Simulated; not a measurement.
# TlCl (CsCl type) under strain

TlCl, CsCl type, relaxed with r2SCAN in a plane-wave code. It is cubic, Pm-3m (No. 221); a = 3.839 Å in the conventional setting, 28.29 Å³ an atom. Around Tl lie 8 Cl at 3.32 Å; around Cl lie 8 Tl at 3.32 Å.

The axes x, y and z are those of this cell:
```yaml
crystal:
  lattice:
    - [3.83883, 0.00000, 0.00000]
    - [0.00000, 3.83883, 0.00000]
    - [0.00000, 0.00000, 3.83883]
  atoms:
    - { symbol: Tl, position: [0.00000, 0.00000, 0.00000] }
    - { symbol: Cl, position: [0.50000, 0.50000, 0.50000] }
```

Unstrained: PBE gives a direct gap of 2.084 eV at X. r2SCAN gives a direct gap of 2.508 eV at X. The HSE06 gap is direct at X: 2.848 eV. Meshes: PBE 6×6×6, r2SCAN 6×6×6, HSE06 4×4×4. Strains are changes of length per length. After each strain the atoms were relaxed again with r2SCAN within the symmetry that the strain leaves, so tilts or polar shifts that break it weren't tested; points keep the names that they have in the unstrained zone. Calculated for a static, non-magnetic cell.

Changes of the least gap in eV (an overlap counts as a negative gap):
```csv
strain,volume change (%),space group,PBE,r2SCAN,HSE06,"energy rise, r2SCAN (meV/atom)"
"biaxial +5.3 % in x and y, z held",+10.9,P4/mmm,+0.009,-0.006,+0.050,28.7
uniaxial -5.9 % along [111],-5.9,R-3m,-0.200,-0.199,-0.236,16.8
uniaxial -1.37 % along x,-1.4,P4/mmm,-0.101,-0.103,-0.114,0.8
```

Biaxial +5.3 % in x and y, z held. HSE06: the gap goes from 2.848 to 2.898 eV (+0.050 eV); it turns from direct (X) to indirect (X → X [(0, 0, -1/2)]). Stress change with r2SCAN, compression positive: xx -2.72, yy -2.72, zz -1.28 GPa.

Uniaxial -5.9 % along [111], other directions held. HSE06: the gap goes from 2.848 to 2.612 eV (-0.236 eV). Stress change with r2SCAN, compression positive: xx +2.21, yy +2.21, zz +2.21, xy +0.77, xz +0.77, yz +0.77 GPa.

Uniaxial -1.37 % along x, other directions held. HSE06: the gap goes from 2.848 to 2.734 eV (-0.114 eV); it turns from direct (X) to indirect (X → X [(-1/2, 0, 0)]); least and direct gap lie within 0.04 eV, so its kind isn't settled. Stress change with r2SCAN, compression positive: xx +0.67, yy +0.27, zz +0.27 GPa.

Spin-orbit coupling is left out; in compounds of Pb, Bi, Tl or Hg it can lower a gap by up to about 1 eV, split its edges or invert the bands.

The meshes of the hybrids are coarse, so their gaps aren't converged to the digits shown.

Wall-clock times with 2 atoms in the input: PBE single point (3 runs), 0.66 to 0.86 s each on 4 threads; PBE band structure, 1.1 s on 2 threads; r2SCAN single point (4 runs), 1.5 to 1.8 s each on 2 to 4 threads; r2SCAN relaxation, 5.4 s on 2 threads; PBE relaxation, 6.6 s on 2 threads; HSE06 single point (4 runs), 9.3 to 20 s each on 2 to 4 threads. They ran on Intel Xeon Platinum 8488C (Sapphire Rapids), where recorded. Launch command of the longest: `dft run input.yaml --threads 2 --pin off --max-ram 2211MiB --backend cpu --events-out ev --progress --plain --runs-dir out`. The times give a sense of scale, and aren't a controlled comparison. Some hosts were shared, and the program was a development build.
